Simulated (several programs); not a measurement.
**Many methods on one cell: TlCl (rocksalt)**

TlCl built on the rocksalt prototype, relaxed with r2SCAN in the unnamed code, was computed with several methods. The symmetry is Fm-3m (No. 225, cubic); conventional cell a = 6.433 Å, 33.27 Å³ an atom. Tl is surrounded by 6 Cl at 3.22 Å; Cl is surrounded by 6 Tl at 3.22 Å. Values at 0 K without nuclear motion; spin polarisation is off, and the phase may be a hypothetical one.

```
CELL_PARAMETERS angstrom
0.00000 3.21636 3.21636
3.21636 0.00000 3.21636
3.21636 3.21636 0.00000
ATOMIC_POSITIONS crystal
Tl 0.00000 0.00000 0.00000
Cl 0.50000 0.50000 0.50000
```

Gaps and times are for a single point on this cell; volume and bulk modulus come from each method's own relaxation or energy curve at fixed shape. Times are rough, from shared hosts (Arm Neoverse V1; NVIDIA H100 80GB HBM3). PM6 (MOPAC), PM7 (MOPAC), GFN1-xTB (tblite), GFN2-xTB (tblite) treat a cluster of cells at its zone centre, which samples few k points: where these miss a band edge, the gap comes out too large for that reason alone. Gaps from k meshes are read at a limited set of points (mesh, symmetry points, PBE's band edges), so each method's own least gap may be somewhat smaller. xTB and the PM methods were fitted mostly to molecules, and can miss a solid's gap by electronvolts. Minimal bases can be far off for gaps. Times of the plane-wave ladder aren't listed, since it ran on unlike processors and cards. GLLB-SC's gap includes the derivative discontinuity. G0W0 is at finite bands, cutoff and mesh. d marks a direct gap, i an indirect one (no mark: not told apart), a dash a value that wasn't computed or didn't pass its checks.

```
                               method              kind  gap (eV)  own volume (Å³/atom)  bulk modulus (GPa)  atoms computed  processor time
 light PBE (260 eV and a coarse mesh)  light plane-wave    2.42 d                     –                   –               2          0.69 s
                    GFN1-xTB (tblite)     tight binding      2.12                     –                   –         cluster               –
                                  PBE         semilocal    2.41 d                 34.83                  18               2               –
               PBE/single zeta (GPAW)       small basis    2.21 d                     –                   –               2               –
                    GFN2-xTB (tblite)     tight binding      3.74                     –                   –         cluster               –
                       PBE/SZV (CP2K)       small basis    2.16 d                 34.97                  26               2               –
                               r2SCAN         semilocal    2.71 d                 33.27                  22               2               –
                          PM7 (MOPAC)    semi-empirical      9.14                     –                   –         cluster               –
                       GLLB-SC (GPAW)   model potential      4.39                     –                   –               2               –
                      PBE/DZVP (CP2K)       small basis    2.37 d                 35.19                  18               2               –
   G0W0@PBE (260 eV screening cutoff)         many-body      3.87                     –                   –               2               –
G0W0@r2SCAN (180 eV screening cutoff)         many-body      4.04                     –                   –               2               –
                          PM6 (MOPAC)    semi-empirical      2.86                     –                   –         cluster               –
```

Against r2SCAN (2.71 eV) and with closed or daggered gaps left aside, the nearest gap at the points sampled is that of PM6 (MOPAC) (+0.15 eV) and the farthest that of PM7 (MOPAC) (+6.43 eV). r2SCAN is only a yardstick of convenience: semilocal gaps usually lie below measured ones, which GLLB-SC and hybrids aim to mend.

Volumes against r2SCAN's: PBE +4.7 %, PBE/SZV (CP2K) +5.1 %, PBE/DZVP (CP2K) +5.8 %.

Spin-orbit coupling is left out, which matters wherever the heavy atoms make up the band edges.
